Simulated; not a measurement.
# AlGaP2: further runs on a relaxed guess, part 3 of 3

This session takes a relaxed cell of AlGaP2 and sets out to see whether it has a gap, which orbitals make up the states near it and how charge is shared, tighten the relaxation, compute its phonons and locate the band edges and the effective masses.

DFT PBE, scalar-relativistic, plane waves, PAW. The steps go on from the part before.

## 4. Phonons on a q mesh

input.yaml

```yaml
crystal:
  lattice:
    - [1.9474330402, 1.12435099, 6.3589445855]
    - [-1.9474330402, 1.12435099, 6.3589445855]
    - [0.0, -2.2487019799, 6.3589445855]
  atoms:
    - { symbol: Al, position: [0.499829235, 0.499829235, 0.499829235] }
    - { symbol: Ga, position: [8.3435e-05, 8.3435e-05, 8.3435e-05] }
    - { symbol: P, position: [0.6247426619, 0.6247426619, 0.6247426619] }
    - { symbol: P, position: [0.1253446681, 0.1253446681, 0.1253446681] }
basis:
  ecutwfc: 420
kpoints:
  mp_grid: { grid: [12, 12, 12] }
hamiltonian:
  xc: pbe
scf:
  occupations: { method: fixed }
output:
  eigenvalues: true
phonons:
  method: dfpt
  dielectric: true
  rigid_motions: translations
  eigenvectors: true
  qmesh: [2, 2, 2]
  temperatures: { t_max: 1000, t_step: 100 }
  qpath:
    path:
      - [[0.0, 0.0, 0.0], [-0.5, -0.5, -0.5], [-0.5, -0.18750881, -0.81249119]]
      - [[-0.18750881, 0.18750881, -0.5], [0.0, 0.0, -0.5], [0.0, 0.0, 0.0], [0.0, 0.34375441, -0.34375441]]
      - [[-0.34375441, 0.0, -0.65624559], [-0.5, 0.0, -0.5], [0.0, 0.0, 0.0]]
    npoints: 8
```

On the command line:

```bash
$ dft run input.yaml --threads 1 --pin off --max-ram 3072MiB --backend cpu --events-out ev --progress --plain --runs-dir out
```

The program printed:

```text
Warning: phonons: the dynamical matrix that this run interpolates holds no multipole term above the dipole-dipole one, and a site of this crystal is no centre of inversion, so its interpolated transverse optical and acoustic branches and sound speeds can stay off near Gamma, and the density of states and the thermodynamics with them. What a run solves at a wave vector of phonons.qpoints, Gamma apart, where the deck admits one, is free of this, and under fd what a larger phonons.supercell samples
Warning: RAYON_NUM_THREADS=1 ignored (pool sized by the plan → 1); use --threads N
Engine: dft, x86_64-unknown-linux-gnu
Pseudopotentials: kind: paw
Pseudopotential: Al, paw, valence charge 3, recommended cutoff 420 eV (normal), Al.paw
Pseudopotential: Ga, paw, valence charge 13, recommended cutoff 420 eV (normal), Ga.paw
Pseudopotential: P, paw, valence charge 5, recommended cutoff 420 eV (normal), P.paw
Functional definition: PBE
  parameter kappa = 0.804
  parameter beta = 0.06672455060314922
  exchange = pbe_x(kappa = kappa, mu = beta*pi^2/3)
  correlation = pbe_c(beta = beta)
Crystal: 4 atoms, lattice volume = 83.541 Å³
Basis set: ecut = 420 eV, 1665 PW (Γ), exchange–correlation on 96×96×96 points (8 copies of the dense FFT grid, shifted against one another)
Bands: 17, of which v1, the nominal top of the filled ones, is band 13 counted from 1 (12 counted from 0)
Symmetry: 6 space group operations
k-points: 476 of 1728 (irreducible under 2 space group operations, time reversal used)
Non-local potential: Al, projectors of the file, l = 0: 2, l = 1: 2, l = 2: 1
Non-local potential: Ga, projectors of the file, l = 0: 2, l = 1: 2, l = 2: 3, l = 3: 1
Non-local potential: P, projectors of the file, l = 0: 2, l = 1: 2, l = 2: 2
PAW form: soft (Blöchl's): semilocal exchange-correlation on the pseudo side does not see the compensation charge
PAW one-centre angular grid: Al, 110 points (default); XC on 64 Gauss nodes
PAW one-centre angular grid: Ga, 590 points (default); XC on 64 Gauss nodes
PAW one-centre angular grid: P, 110 points (default); XC on 64 Gauss nodes
Initial density: superposition of atomic densities (neutral atoms: chi_scale 0, normalization atom), corrected by the library's trained network
Initial wavefunctions: pseudopotential atomic-orbital guess
Functional: x = pbe(κ = 0.804, μ = 0.2195149727645171), c = pbe(β = 0.06672455060314922)
SCF iter   1: F=—  HF=-5833.997438 eV  |F-HF|=—  |Δ(HF+E_count)|=         —  Δρ=1.50e-3  dr2=3.84e-3  ethr=1.77e-3  ⟨swp⟩=5.1  Hψ=39824  notcnv=0  defer=903
preconditioner: auto → none  [insulator: Δε(μ)=1.611 eV  Ē_g=12.167 eV  n_scr=16 (ndim 8)  ℏωp=20.7 eV  f_vac=0.000  ε∞_Penn≈3.9]
SCF iter   2: F=—  HF=-5833.994930 eV  |F-HF|=—  |Δ(HF+E_count)|=   2.51e-3  Δρ=8.72e-4  dr2=7.60e-4  ethr=1.48e-5  ⟨swp⟩=3.0  Hψ=20931  notcnv=0  defer=952
SCF iter   3: F=—  HF=-5833.994773 eV  |F-HF|=—  |Δ(HF+E_count)|=   1.58e-4  Δρ=3.04e-4  dr2=1.03e-4  ethr=2.92e-6  ⟨swp⟩=2.0  Hψ=15305  notcnv=0  defer=951
SCF iter   4: F=—  HF=-5833.994825 eV  |F-HF|=—  |Δ(HF+E_count)|=   5.23e-5  Δρ=1.43e-4  dr2=4.29e-5  ethr=3.96e-7  ⟨swp⟩=2.2  Hψ=11990  notcnv=0  defer=939
SCF iter   5: F=—  HF=-5833.994824 eV  |F-HF|=—  |Δ(HF+E_count)|=   4.51e-7  Δρ=5.29e-5  dr2=2.71e-6  ethr=1.65e-7  ⟨swp⟩=3.0  Hψ=14814  notcnv=0  defer=891
SCF iter   6: F=—  HF=-5833.994835 eV  |F-HF|=—  |Δ(HF+E_count)|=   1.01e-5  Δρ=1.62e-5  dr2=1.69e-7  ethr=1.04e-8  ⟨swp⟩=2.3  Hψ=12593  notcnv=0  defer=883
SCF iter   7: F=—  HF=-5833.994835 eV  |F-HF|=—  |Δ(HF+E_count)|=   3.56e-7  Δρ=5.44e-6  dr2=3.57e-8  ethr=6.51e-10  ⟨swp⟩=2.0  Hψ=11900  notcnv=0  defer=884
SCF iter   8: F=—  HF=-5833.994835 eV  |F-HF|=—  |Δ(HF+E_count)|=   2.86e-8  Δρ=1.24e-6  dr2=1.06e-9  ethr=1.37e-10  ⟨swp⟩=2.0  Hψ=11598  notcnv=0  defer=883
SCF iter   9: F=-5833.994835 eV  HF=-5833.994835 eV  |F-HF|=8.19e-11  |Δ(HF+E_count)|=   2.46e-9  Δρ=2.88e-7  dr2=4.51e-11  ethr=1.00e-12  ⟨swp⟩=11.2  Hψ=71363  notcnv=0
SCF 1 converged in 9 iterations: F = -5833.994835 eV  dr2 = 4.51e-11
NSCF: frozen V_eff on 5 k-points
DFPT response loops at Γ: preconditioner auto → Resta (q_TF=auto, 2.246 Å⁻¹)  ε∞=6.1 (no band partly filled); β = 1.00, the filter's whole step (`scf.mixing.beta` (0.50) is not read by the response loops at its default; to damp them type it under 1.00, their step now; it binds the ground state too); Broyden in place of MSR1
the response loops of the zone centre start from zero, take more passes and end by a threshold: the memory limit or budget leaves too little room for the subspace of the ground state's own states beside the solves, or none could be made (phonons.method)
── the response to a field inside a basis, on 12×12×12 k-points: an SCF that follows is theirs, and a resumed run solves both again ──
Bands: 14, of which v1, the nominal top of the filled ones, is band 13 counted from 1 (12 counted from 0)
k-points: 182 of 1728 (time reversal used)
Initial density: handed on by an earlier stage of this run
Initial wavefunctions: pseudopotential atomic-orbital guess (no wavefunctions were taken with the density)
Eigensolver: Dense (182 Hₖ)
SCF iter   1: F=—  HF=-5833.990804 eV  |F-HF|=—  |Δ(HF+E_count)|=         —  Δρ=1.36e-4  dr2=5.85e-6  ethr=1.00e-1
preconditioner: auto → none  [insulator: Δε(μ)=1.648 eV  Ē_g=11.094 eV  n_scr=16 (ndim 8)  ℏωp=20.7 eV  f_vac=0.000  ε∞_Penn≈4.5]
SCF iter   2: F=—  HF=-5833.990804 eV  |F-HF|=—  |Δ(HF+E_count)|=   2.46e-7  Δρ=1.05e-4  dr2=3.83e-6  ethr=2.25e-8
SCF iter   3: F=—  HF=-5833.990806 eV  |F-HF|=—  |Δ(HF+E_count)|=   1.47e-6  Δρ=2.37e-5  dr2=6.90e-7  ethr=1.47e-8
SCF iter   4: F=—  HF=-5833.990805 eV  |F-HF|=—  |Δ(HF+E_count)|=   6.53e-7  Δρ=5.61e-6  dr2=1.06e-7  ethr=2.65e-9
SCF iter   5: F=-5833.990805 eV  HF=-5833.990805 eV  |F-HF|=3.63e-9  |Δ(HF+E_count)|=   2.18e-8  Δρ=2.37e-6  dr2=6.69e-9  ethr=4.07e-10
SCF 1 converged in 5 iterations: F = -5833.990805 eV  dr2 = 6.69e-9
DFPT response loops at Γ: preconditioner auto → Resta (q_TF=auto, 2.246 Å⁻¹)  ε∞=6.0 (no band partly filled); β = 1.00, the filter's whole step (`scf.mixing.beta` (0.50) is not read by the response loops at its default; to damp them type it under 1.00, their step now; it binds the ground state too); Broyden in place of MSR1
WARN: field response: ε∞ stands inside a basis, on 12×12×12 points; the force constants stand on the 12×12×12 k-mesh, whose period is 13.13 times the interband length at k = (0.0000, 0.0000, 0.0000), direct gap 1.741 eV, under 14: take them and everything formed from them as unconverged, and compare with a denser kpoints.mp_grid
NSCF: frozen V_eff on 189 k-points
NSCF: frozen V_eff on 952 k-points
DFPT response loops at q = (0, 0, -0.5) (fractional): preconditioner auto → Resta (q_TF=auto, 2.246 Å⁻¹)  ε∞=6.1 (no band partly filled); β = 1.00, the filter's whole step (`scf.mixing.beta` (0.50) is not read by the response loops at its default; to damp them type it under 1.00, their step now; it binds the ground state too); Broyden in place of MSR1
NSCF: frozen V_eff on 1736 k-points
DFPT response loops at q = (0, -0.5, -0.5) (fractional): mixed as the last ones told, above
phonons.qmesh, q = [0.0000, -0.5000, -0.5000]: its response loops start from zero, take more passes and end by a threshold: the memory limit or budget leaves too little room for the subspace of the ground state's own states beside the solves, or none could be made (phonons.method)
```

Wall time 33 min (1 thread of Intel Xeon 6975P-C (Granite Rapids), shared host).

It was stopped at the time limit.

## 5. Phonons at the zone centre

Edit input.yaml of step 4 so:

```diff
@@ -25,9 +25 @@
   eigenvectors: true
-  qmesh: [2, 2, 2]
-  temperatures: { t_max: 1000, t_step: 100 }
-  qpath:
-    path:
-      - [[0.0, 0.0, 0.0], [-0.5, -0.5, -0.5], [-0.5, -0.18750881, -0.81249119]]
-      - [[-0.18750881, 0.18750881, -0.5], [0.0, 0.0, -0.5], [0.0, 0.0, 0.0], [0.0, 0.34375441, -0.34375441]]
-      - [[-0.34375441, 0.0, -0.65624559], [-0.5, 0.0, -0.5], [0.0, 0.0, 0.0]]
-    npoints: 8
```

On the command line:

```bash
$ dft run input.yaml --threads 1 --pin off --max-ram 3072MiB --backend cpu --events-out ev --progress --plain --runs-dir out
```

The program printed:

```text
Warning: RAYON_NUM_THREADS=1 ignored (pool sized by the plan → 1); use --threads N
Engine: dft, x86_64-unknown-linux-gnu
Pseudopotentials: kind: paw
Pseudopotential: Al, paw, valence charge 3, recommended cutoff 420 eV (normal), Al.paw
Pseudopotential: Ga, paw, valence charge 13, recommended cutoff 420 eV (normal), Ga.paw
Pseudopotential: P, paw, valence charge 5, recommended cutoff 420 eV (normal), P.paw
Functional definition: PBE
  parameter kappa = 0.804
  parameter beta = 0.06672455060314922
  exchange = pbe_x(kappa = kappa, mu = beta*pi^2/3)
  correlation = pbe_c(beta = beta)
Crystal: 4 atoms, lattice volume = 83.541 Å³
Basis set: ecut = 420 eV, 1665 PW (Γ), exchange–correlation on 96×96×96 points (8 copies of the dense FFT grid, shifted against one another)
Bands: 17, of which v1, the nominal top of the filled ones, is band 13 counted from 1 (12 counted from 0)
Symmetry: 6 space group operations
k-points: 476 of 1728 (irreducible under 2 space group operations, time reversal used)
Non-local potential: Al, projectors of the file, l = 0: 2, l = 1: 2, l = 2: 1
Non-local potential: Ga, projectors of the file, l = 0: 2, l = 1: 2, l = 2: 3, l = 3: 1
Non-local potential: P, projectors of the file, l = 0: 2, l = 1: 2, l = 2: 2
PAW form: soft (Blöchl's): semilocal exchange-correlation on the pseudo side does not see the compensation charge
PAW one-centre angular grid: Al, 110 points (default); XC on 64 Gauss nodes
PAW one-centre angular grid: Ga, 590 points (default); XC on 64 Gauss nodes
PAW one-centre angular grid: P, 110 points (default); XC on 64 Gauss nodes
Initial density: superposition of atomic densities (neutral atoms: chi_scale 0, normalization atom), corrected by the library's trained network
Initial wavefunctions: pseudopotential atomic-orbital guess
Functional: x = pbe(κ = 0.804, μ = 0.2195149727645171), c = pbe(β = 0.06672455060314922)
SCF iter   1: F=—  HF=-5833.997438 eV  |F-HF|=—  |Δ(HF+E_count)|=         —  Δρ=1.50e-3  dr2=3.84e-3  ethr=1.77e-3  ⟨swp⟩=5.1  Hψ=39824  notcnv=0  defer=903
preconditioner: auto → none  [insulator: Δε(μ)=1.611 eV  Ē_g=12.167 eV  n_scr=16 (ndim 8)  ℏωp=20.7 eV  f_vac=0.000  ε∞_Penn≈3.9]
SCF iter   2: F=—  HF=-5833.994930 eV  |F-HF|=—  |Δ(HF+E_count)|=   2.51e-3  Δρ=8.72e-4  dr2=7.60e-4  ethr=1.48e-5  ⟨swp⟩=3.0  Hψ=20931  notcnv=0  defer=952
SCF iter   3: F=—  HF=-5833.994773 eV  |F-HF|=—  |Δ(HF+E_count)|=   1.58e-4  Δρ=3.04e-4  dr2=1.03e-4  ethr=2.92e-6  ⟨swp⟩=2.0  Hψ=15305  notcnv=0  defer=951
SCF iter   4: F=—  HF=-5833.994825 eV  |F-HF|=—  |Δ(HF+E_count)|=   5.23e-5  Δρ=1.43e-4  dr2=4.29e-5  ethr=3.96e-7  ⟨swp⟩=2.2  Hψ=11990  notcnv=0  defer=939
SCF iter   5: F=—  HF=-5833.994824 eV  |F-HF|=—  |Δ(HF+E_count)|=   4.51e-7  Δρ=5.29e-5  dr2=2.71e-6  ethr=1.65e-7  ⟨swp⟩=3.0  Hψ=14814  notcnv=0  defer=891
SCF iter   6: F=—  HF=-5833.994835 eV  |F-HF|=—  |Δ(HF+E_count)|=   1.01e-5  Δρ=1.62e-5  dr2=1.69e-7  ethr=1.04e-8  ⟨swp⟩=2.3  Hψ=12593  notcnv=0  defer=883
SCF iter   7: F=—  HF=-5833.994835 eV  |F-HF|=—  |Δ(HF+E_count)|=   3.56e-7  Δρ=5.44e-6  dr2=3.57e-8  ethr=6.51e-10  ⟨swp⟩=2.0  Hψ=11900  notcnv=0  defer=884
SCF iter   8: F=—  HF=-5833.994835 eV  |F-HF|=—  |Δ(HF+E_count)|=   2.86e-8  Δρ=1.24e-6  dr2=1.06e-9  ethr=1.37e-10  ⟨swp⟩=2.0  Hψ=11598  notcnv=0  defer=883
SCF iter   9: F=-5833.994835 eV  HF=-5833.994835 eV  |F-HF|=8.19e-11  |Δ(HF+E_count)|=   2.46e-9  Δρ=2.88e-7  dr2=4.51e-11  ethr=1.00e-12  ⟨swp⟩=11.2  Hψ=71363  notcnv=0
SCF 1 converged in 9 iterations: F = -5833.994835 eV  dr2 = 4.51e-11
NSCF: frozen V_eff on 5 k-points
DFPT response loops at Γ: preconditioner auto → Resta (q_TF=auto, 2.246 Å⁻¹)  ε∞=6.1 (no band partly filled); β = 1.00, the filter's whole step (`scf.mixing.beta` (0.50) is not read by the response loops at its default; to damp them type it under 1.00, their step now; it binds the ground state too); Broyden in place of MSR1
the response loops of the zone centre start from zero, take more passes and end by a threshold: the memory limit or budget leaves too little room for the subspace of the ground state's own states beside the solves, or none could be made (phonons.method)
```

Wall time 11 min (1 thread of Intel Xeon 6975P-C (Granite Rapids), shared host).

The run hit its time limit, so its numbers aren't used.

## 6. Seeking the band edges over the whole zone

input.yaml

```yaml
crystal:
  lattice:
    - [1.9471328966, 1.124177702, 6.359377]
    - [-1.9471328966, 1.124177702, 6.359377]
    - [0.0, -2.248355404, 6.359377]
  atoms:
    - { symbol: Al, position: [0.499844, 0.499844, 0.499844] }
    - { symbol: Ga, position: [9.7e-05, 9.7e-05, 9.7e-05] }
    - { symbol: P, position: [0.624726, 0.624726, 0.624726] }
    - { symbol: P, position: [0.125333, 0.125333, 0.125333] }
basis:
  ecutwfc: 420
kpoints:
  mp_grid: { grid: [12, 12, 12] }
  band_path: { path: [VBM, CBM], npoints: 2 }
hamiltonian:
  xc: pbe
scf:
  occupations: { method: gaussian, width: 0.02 }
output:
  forces: false
  stress: false
  eigenvalues: true
checkpoint:
  read: start.run
  write: ck
  compress: false
  write_wavefunctions: false
  write_every: 100000
```

On the command line:

```bash
$ dft run input.yaml --threads 1 --pin off --max-ram 3072MiB --backend cpu --events-out ev --progress --plain --runs-dir out
```

The program printed (excerpt; [...] marks lines left out):

```text
[...]
SCF converged after 2 iterations
Free energy (F): -5833.994805 eV
[...]
E sigma→0 (E₀):  -5833.994805 eV
Fermi energy:    6.568538 eV
[...]
--- Band table (eV; the first three rows and the last of 189) ---
  k-point 0: bands = ["-8.5652", "-8.5167", "-8.5167", "-8.4403", "-8.4403", "-6.0785", "-4.2549", "-0.1902", "4.8170", "4.8170", "5.7309", "5.7601", "5.7601", "7.5027", "8.5126", "9.9517", "9.9517"]
[...]
```

Run time: 18 s. Hardware: 1 thread of Intel Xeon 6975P-C (Granite Rapids), shared host; peak memory 0.59 GiB.

start.run is the saved state of the run that this one goes on from.

## 7. Levels beside the edges

Edit input.yaml of step 6 so:

```diff
@@ -14,3 +14,2 @@
   mp_grid: { grid: [12, 12, 12] }
-  band_path: { path: [VBM, CBM], npoints: 2 }
 hamiltonian:
@@ -23,2 +22,35 @@
   eigenvalues: true
+  eigenstates:
+    kpoints:
+      - [0.0, 0.0, 0.0]
+      - [0.006197917, -0.006197917, 0.0]
+      - [-0.006197917, 0.006197917, 0.0]
+      - [0.003578369, 0.003578369, -0.007156738]
+      - [-0.003578369, -0.003578369, 0.007156738]
+      - [0.020242526, 0.020242526, 0.020242526]
+      - [-0.020242526, -0.020242526, -0.020242526]
+      - [0.006912878, -0.0018523, -0.005060578]
+      - [-0.006912878, 0.0018523, 0.005060578]
+      - [0.018696216, 0.009931038, 0.014313627]
+      - [-0.018696216, -0.009931038, -0.014313627]
+      - [0.016843916, 0.016843916, 0.00925305]
+      - [-0.016843916, -0.016843916, -0.00925305]
+      - [0.017331369, 0.010174631, 0.007555083]
+      - [-0.017331369, -0.010174631, -0.007555083]
+      - [0.0625, -0.471354, -0.471354]
+      - [0.068697917, -0.477551917, -0.471354]
+      - [0.056302083, -0.465156083, -0.471354]
+      - [0.066078369, -0.467775631, -0.478510738]
+      - [0.058921631, -0.474932369, -0.464197262]
+      - [0.082742526, -0.451111474, -0.451111474]
+      - [0.042257474, -0.491596526, -0.491596526]
+      - [0.069412878, -0.4732063, -0.476414578]
+      - [0.055587122, -0.4695017, -0.466293422]
+      - [0.081196216, -0.461422962, -0.457040373]
+      - [0.043803784, -0.481285038, -0.485667627]
+      - [0.079343916, -0.454510084, -0.46210095]
+      - [0.045656084, -0.488197916, -0.48060705]
+      - [0.079831369, -0.461179369, -0.463798917]
+      - [0.045168631, -0.481528631, -0.478909083]
+    e_range: [-3.109394, 3.109394]
 checkpoint:
```

On the command line:

```bash
$ dft run input.yaml --threads 1 --pin off --max-ram 3072MiB --backend cpu --events-out ev --progress --plain --runs-dir out
```

The program printed (excerpt; [...] marks lines left out):

```text
Warning: checkpoint.read: basis.xc_grid differs: saved 2, current 1 (points along each axis for each point of the dense box; where the key is left out runs that use forces, runs that use the stress, dielectric runs by a finite field, finite-displacement phonons, runs of [...]
Warning: RAYON_NUM_THREADS=1 ignored (pool sized by the plan → 1); use --threads N
[...]
Pseudopotentials: kind: paw
Pseudopotential: Al, paw, valence charge 3, recommended cutoff 420 eV (normal), Al.paw
Pseudopotential: Ga, paw, valence charge 13, recommended cutoff 420 eV (normal), Ga.paw
[...]
SCF iter   2: F=-5833.994805 eV  HF=-5833.994805 eV  |F-HF|=1.64e-11  |Δ(HF+E_count)|=   1.37e-7  Δρ=1.92e-6  dr2=2.31e-9  ethr=1.95e-11  ⟨swp⟩=7.0  Hψ=15048  notcnv=0
[...]
NSCF: frozen V_eff on 30 k-points
SCF converged after 2 iterations
Free energy (F): -5833.994805 eV
[...]
E sigma→0 (E₀):  -5833.994805 eV
Fermi energy:    6.568538 eV
[...]
--- Band table (eV; the first three rows and the last of 189) ---
  k-point 0: bands = ["-8.5652", "-8.5167", "-8.5167", "-8.4403", "-8.4403", "-6.0785", "-4.2549", "-0.1902", "4.8170", "4.8170", "5.7309", "5.7601", "5.7601", "7.5027", "8.5126", "9.9517", "9.9517"]
[...]
```

It took 13 s on 1 thread of Intel Xeon 6975P-C (Granite Rapids), shared host; peak memory 0.58 GiB.

The search puts the valence top at k = (0.000, 0.000, 0.000) and the conduction bottom at (0.062, -0.471, -0.471), 1.61 eV apart.

Curvature masses (electron masses; step 0.02 1/Å; n/a where the band is flat or the point is no extremum):

| carrier | band | x | y | z | [110] | [101] | [011] | [111] |
| --- | --- | --- | --- | --- | --- | --- | --- | --- |
| hole | 13 | 0.67 | 0.65 | 1.20 | 0.66 | 0.99 | 2.94 | 0.56 |
| hole | 12 | 0.12 | 0.12 | 1.20 | 0.12 | 0.22 | 0.20 | 0.19 |
| hole | 11 | 0.55 | 0.54 | 0.11 | 0.54 | 0.17 | 0.17 | 0.22 |
| electron | 14 | 0.43 | 0.34 | 0.26 | 0.49 | 0.63 | 0.39 | 0.93 |

Spin-orbit coupling is left out. With atoms this heavy it can split or remix the bands at the edges, so these masses can change.

## 8. Summary of results

What follows sums up all 3 parts.

```
                                     quantity                                           value
                                          gap                   1.62 eV, indirect on the path
                                Bader charges          Al +2.09, Ga +0.84, P -1.78 to -1.15 e
                            gap over the zone                               1.61 eV, indirect
valence top, conduction bottom (fractional k)  (0.000, 0.000, 0.000), (0.062, -0.471, -0.471)
                                  hole masses    0.11 to 2.94 m0 along the directions sampled
                              electron masses    0.26 to 0.93 m0 along the directions sampled
```

In words: The gap is 1.62 eV, with the valence top at Γ and the conduction bottom at F on the path. Of the projected weight, the top eV of the valence band is P 3p (80 %), and the lowest eV of the conduction band Al 3p (22 %) and P 3p (21 %). By Bader's charges (2.1 e at most) the bonding is polar. Electron masses come out at 0.26 to 0.93 and hole masses at 0.11 to 2.94 m0. These cover the sampled directions only.
